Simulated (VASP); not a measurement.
Runs of VASP 6.6.1 on AlP. It takes space group P6_3mc (No. 186, hexagonal). The conventional cell has a = 3.725 Å, b = 3.725 Å, c = 12.352 Å, α = 90.00°, β = 90.00°, γ = 120.00°. Al (site symmetry 3m) has 3 P at 2.34 Å as nearest neighbours. Al (site symmetry 3m) is surrounded by 4 P at 2.32 to 2.39 Å. P (site symmetry 3m) is surrounded by 4 Al at 2.32 to 2.34 Å. Around P (site symmetry 3m) lie 3 Al at 2.39 Å. The cell was built by a generator and needn't be a form met in nature.

```tsv
task	cell	k mesh	cutoff (eV)	mesh quality	gap on the mesh (eV)	pressure (GPa)	relaxed volume (Å³/atom)	largest force (eV/Å)
single point	P6_3mc, 18.56 Å³/atom	6 × 6 × 2	520	not flagged	0.36	(b)	-	0.03
single point	P6_3mc, 21.95 Å³/atom	6 × 6 × 1	520	coarse	none	1.9	-	1.74
relaxation of cell and atoms	relaxed	6 × 6 × 1	600	not flagged	0.34	0.0	18.53	0.01
relaxation of cell and atoms	relaxed	6 × 6 × 2	600	not flagged	0.35	0.1	(a)	0.02
```

Alike in all rows: level PBE+D3(BJ); potentials or basis VASP PAW PBE potentials, release 64 (Al, P); no spin polarisation; smearing gaussian 0.1 eV.

Q: Estimate the missing entries.

A: (a) 18.50; (b) -0.1.

Caveats: some runs use coarse meshes; forces of over 1 eV/Å show positions far from the minimum, so gaps and moduli don't describe the material at rest (some runs); the volume moved by over 15 % at a fixed basis, so the end points are rough (some runs); an odd mesh through Γ misses points on the zone boundary, where band edges often lie (some runs).

A gap of «none» marks a metal or a gap under the smearing width.

Wall time of the runs with 8 atoms in the input: PBE+D3(BJ) single point (2 runs), 21 to 30 s each; PBE+D3(BJ) cell relaxation (2 runs), 42 s to 12 min each. They ran on one MPI rank of Intel Xeon 6975P-C (Granite Rapids). Launch command: `mpirun -np 1 vasp_std > vasp.out`. The times give a sense of scale, and aren't a controlled comparison. The hosts were shared, so the times are rough.
